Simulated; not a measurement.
## Al started on a Sr site next to Sr started on a Hf site in cubic perovskite SrHfO3, 40 atoms, charge 0

All numbers come from an electronic-structure code (PAW, plane waves, no spin–orbit coupling) at the single k point (¼, ¼, ¼) without its symmetry partners. The atoms were relaxed with PBEsol in a fixed cell; other functionals are single points on those atoms unless said otherwise. The valence top and gap of the host come from its small cell on a dense mesh, with the band extrema sought between the mesh points, lined up by the mean potential, PBEsol gap 3.72 eV, HSE06 gap 5.38 eV.

Cell: a = 8.211 Å, b = 8.211 Å, c = 8.211 Å, α = 90.00°, β = 90.00°, γ = 90.00°.

Nearest atoms after relaxation, from the placed atom (for vacancies from the middle of the vacant sites): O at 1.85 Å, O at 1.86 Å, O at 1.89 Å, O at 1.92 Å, O at 1.95 Å, Hf at 2.76 Å, Sr at 2.85 Å, Sr at 3.28 Å.

Chemical potentials μ are those of reference phases of the elements at zero temperature by the same functional (the usual solids, diamond for C, grey Sn, and the molecules H2, N2, O2, F2, Cl2, Br2 and S8).

```csv
functional,E(defect) − E(host) − Σ nμ + q·E_VBM (eV),monopole (eV),alignment (eV),formation energy at E_F = VBM (eV),moment (μB),"wall time, shared host"
PBEsol,6.17,0.00,0.00,6.17,1.0,45 s on NVIDIA GB300 (relaxation)
HSE06,7.03,0.00,0.00,7.03,1.0,27 s on NVIDIA GB300
```

HSE06 one-electron levels near the gap (the ten most localised at most), from the host's valence top:

```tsv
level (eV)	spin	filling	atoms sharing it	element of the atom with most weight
-0.22	up	1.00	7.7	O
-0.18	down	1.00	7.0	O
1.10	down	0.00	3.0	O
```

The charge may sit partly in a band of the host, at the cell's one k point and not at the band edge; then the formation energy is too high and the charge correction doesn't apply as it stands.

PBEsol tends to spread a hole over several anions where a hybrid would trap it on one, and single points on PBEsol atoms lack that distortion.

All elements are taken at their own reference at once; growth conditions shift these energies, within the limits that competing phases set.

The ideal cubic host may itself distort, and that gain is in these energies.

One k point and a cell of this size can leave errors of several tenths of an eV in such numbers.
